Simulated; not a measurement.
**Polymorphs of MoBr5**

Computed with DFT PBE, scalar-relativistic, plane waves, PAW. All cells share a 420 eV cutoff and Γ-centred k meshes spaced at most about 0.3 Å⁻¹ (about 0.25 or finer for metals, 2π included). Spin is collinear in cells that carry moments; the others ran without spin or lost their moments.

Formation energies are uncorrected and refer to the elements' standard structures at the same level. The references include crystalline Br.

Temperature and zero-point effects are left out. Larger cells and other orderings weren't all tried, so the list isn't exhaustive. For metals, differences of a few meV/atom aren't resolved. Weakly bound directions are ill-defined at this level, which has no dispersion term (C2/m at 35.6 Å³/atom, P6_3/mmc, C2/m at 35.2 Å³/atom, I4/m, I4/mmm), and this can change margins and order among such cells. The reference form of Br is held partly by dispersion forces, which this level lacks. The magnetic state reached may not be the lowest.

Invented guesses were relaxed alike, and ends that match in structure, energy and magnetic state were merged. ΔE counts from the first row. Coordination counts Br atoms around Mo (those within 1.25 times the shortest such distance or 1.15 times the sum of covalent radii, 1.27 where that leaves under three; a plus sign parts nearer from farther groups). The ends were matched against large subsets of the Crystallography Open Database and the Materials Project, so a missing match doesn't prove that a structure is unreported.

```csv
#,reached from,type and space group,atoms,Å³/atom,coordination,ΔE (meV/atom),gap on mesh (eV),moments,in databases
1,"a cell proposed by chemical analogy, changed on relaxing",C2/m (No. 12),12,35.6,Mo 4+2,0,0.00,"parallel, 0.7 μB",no match
2,a cell proposed by chemical analogy,P6_3/mmc (No. 194),12,44.7,Mo 5,18,0.00,"parallel, 0.7 μB",no match
3,"a cell proposed by chemical analogy, changed on relaxing",C2/m (No. 12),12,35.2,Mo 6,20,0.00,none,no match
4,a cell proposed by chemical analogy,I4/m (No. 87),6,34.7,Mo 6,118,0.00,"parallel, 0.7 μB",no match
5,random cell,I4/mmm (No. 139),6,51.0,Mo 6,130,0.00,"parallel, 0.7 μB",no match
```

The lowest: Space group C2/m (No. 12), monoclinic, a = 6.947 Å, b = 19.281 Å, c = 6.380 Å, β = 90.5°. Around Mo lie 4 Br at 2.42–2.46 Å and 2 Br at 2.68 Å; around Br on a site of symmetry 1 lies 1 Mo at 2.42 Å; around Br on a second site of symmetry 1 lies 1 Mo at 2.46 Å; Br on a site of symmetry m has 2 Mo at 2.68 Å. Its energy over the elements is −0.49 eV/atom. A negative formation energy is needed for stability but isn't enough: competing phases decide. An observed structure of this formula, if there is one, may be missing.

```
Mo Br
1.0
     3.47345   -9.64075    0.00000
     3.47345    9.64075    0.00000
    -0.05423    0.00000    6.38023
Mo Br
2 10
Direct
  0.10670 0.89330 0.50000
  0.89330 0.10670 0.50000
  0.03550 0.65946 0.26120
  0.34053 0.96450 0.73880
  0.38470 0.19313 0.28353
  0.80687 0.61530 0.71647
  0.14167 0.14167 0.72246
  0.96450 0.34053 0.73880
  0.65946 0.03550 0.26120
  0.61530 0.80687 0.71647
  0.19313 0.38470 0.28353
  0.85833 0.85833 0.27754
```

The second: Space group P6_3/mmc (No. 194), hexagonal, a = 8.305 Å, c = 8.977 Å. Around Mo lie 5 Br at 2.40–2.48 Å; Br on a site of symmetry mm2 has 1 Mo at 2.40 Å; around Br on a site of symmetry 3m lies 1 Mo at 2.48 Å. Counting Br atoms around Mo, the first has Mo 4+2 and the second has Mo 5. Cells relaxed within their symmetry can be saddle points.

```
Mo Br
1.0
     8.30493    0.00000    0.00000
    -4.15247    7.19228    0.00000
     0.00000    0.00000    8.97728
Mo Br
2 10
Direct
  0.33333 0.66667 0.25000
  0.66667 0.33333 0.75000
  0.66661 0.83331 0.25000
  0.16669 0.33339 0.25000
  0.16669 0.83331 0.25000
  0.33333 0.66667 0.97424
  0.33333 0.66667 0.52576
  0.83331 0.66661 0.75000
  0.33339 0.16669 0.75000
  0.83331 0.16669 0.75000
  0.66667 0.33333 0.47424
  0.66667 0.33333 0.02576
```

Some types were kept out of the candidates beforehand, so the set may lack a known form.
